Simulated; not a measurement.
The elements of this relaxed trial crystal are hidden behind letters.

```
lattice vectors (Å)
   3.2261    0.0000    0.0000
  -1.6130    2.7939    0.0000
   0.0000    0.0000   14.7525
fractional positions
X 0.3333 0.6667 0.5000
X 0.6667 0.3333 0.0000
X 0.6667 0.3333 0.3200
X 0.6667 0.3333 0.6800
Z 0.3333 0.6667 0.8404
Z 0.3333 0.6667 0.1596
```

All numbers below come from DFT PBE, scalar-relativistic, plane waves, PAW. Cutoff 420 eV, Γ-centred 12×12×4 mesh (6-atom cell), Gaussian smearing of 0.10 eV, collinear spin.

* Space group: P-6m2 (No. 187)
* Conventional cell: a = 3.226 Å, c = 14.752 Å
* Volume per atom: 22.16 Å³
* Density: 2.92 g/cm³
* Formation energy: −0.12 eV/atom
* Gap on the 12×12×4 mesh of the 6-atom cell: 0 eV (a metal)
* Net moment per atom: 0.15 μB

Energies are uncorrected and count from the elements' standard states at the same level.

Question: X is a d-block element of period 4 and Z is a p-block element of period 3. Which elements are they?

Answer: X = Sc, Z = Al, so the formula is Sc2Al. Density times volume gives a mean mass of 2.92 × 22.16/1.6605 = 39.0 u per atom, and this set has 39.0 u. Among the elements that the hints allow, noble gases aside, only these give it. Sc on a site of symmetry -6m2 has 12 Sc at 3.23–3.24 Å; around Sc on a second site of symmetry -6m2 lie 6 Al at 3.00 Å and 6 Sc at 3.23 Å; Al is surrounded by 6 Sc at 3.00–3.01 Å and 6 Al at 3.23 Å; 1 more site not described.

Another magnetic order may lie lower. A structure relaxed within its symmetry needn't be a true minimum. Another cell of Sc2Al relaxed alike but without spin, in I4/mmm, lies 188 meV/atom lower, so this cell isn't the stable form at this level.

Wall-clock times, where recorded: PBE single point (2 runs, 6 atoms), 1.1 to 6.3 s each; PBE cell relaxation (3 runs, 3 to 6 atoms), 7 to 74 s each. They ran on one thread of AMD EPYC 9R45 (Zen 5). Launch command: `dft run input.yaml --threads 1 --pin off --max-ram 2560MiB --backend cpu --events-out ev --progress --plain --runs-dir out`. The times give a sense of scale, and aren't a controlled comparison. The hosts were shared with other jobs. The program was a development build.
